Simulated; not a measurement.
**Notes on NaZr₂OF₁₁**

```
CELL_PARAMETERS angstrom
5.49548 -1.99422 4.70733
-0.84911 5.49858 -0.00169
-2.24088 -1.89841 4.92858
ATOMIC_POSITIONS crystal
Na 0.00356 0.99486 0.00995
F 0.33003 0.69450 0.22573
F 0.65392 0.27286 0.73967
F 0.49507 0.48136 0.49614
F 0.70156 0.18940 0.25099
F 0.29081 0.79543 0.80448
Zr 0.22378 0.49937 0.51712
F 0.77989 0.48320 0.50556
O 0.50815 0.00156 0.98658
F 0.00986 0.33831 0.40283
F 0.02314 0.66262 0.66804
F 0.28416 0.20765 0.20478
Zr 0.68891 0.80211 0.83707
F 0.11719 0.25862 0.74604
F 0.86634 0.72198 0.28520
```

The numbers come from plane-wave PAW DFT: r2SCAN, no spin polarisation, 500 eV, 3×4×4 (shifted by 0, 0.5, 0.5 steps) k points, fermi-dirac occupations (width 0.0168 eV). Nothing was relaxed.

(1) What is the formation energy?

(2) Which atom feels the largest force, and which way?

(3) Is the cell too large or too small?

(4) What happens at the Fermi level?

(5) Give the Bader charges.

Origin: a cell with a point defect, so it need not be a known compound. Caveats: many states at the Fermi level without spin polarisation, so a magnetic state may lie lower; the k mesh is coarse if the cell is a metal; atoms or cell far from equilibrium.

## Answers

(1) -1.84 eV an atom against the elements' usual phases (free molecules for gases, crystals otherwise, with no correction for O₂ or N₂), so it is bound against them; other compounds may still compete. Relaxing would lower it.

(2) The largest is on F10: 7.64 eV/Å, components (-0.72, -3.44, -6.78). It makes 153° with the line to a nearest neighbour, Zr7 at 1.77 Å, pointing away from it.

(3) The pressure is 7.7 GPa (compression positive), so with the atoms held at these fractions the cell would first expand; the forces are large, so a full relaxation may end otherwise. The principal stresses -2.4, 6.0, 19.4 GPa differ, so its shape would change too.

(4) It is a metal on this mesh, though the bands barely overlap, with about 7.9 states/eV a cell as the mean within 0.25 eV of the Fermi level, mostly F p (78 %) and O p (14 %).

(5) Bader charges in e: Na +0.89, Zr +2.60 to +2.85, O -0.38, F -0.76 to -0.12. In the mean Zr gives up most and F takes most.

Cost: the run behind this (15 atoms in its input) took 2.1 min (wall time) on 2 threads (processor not recorded). The program was a development build.
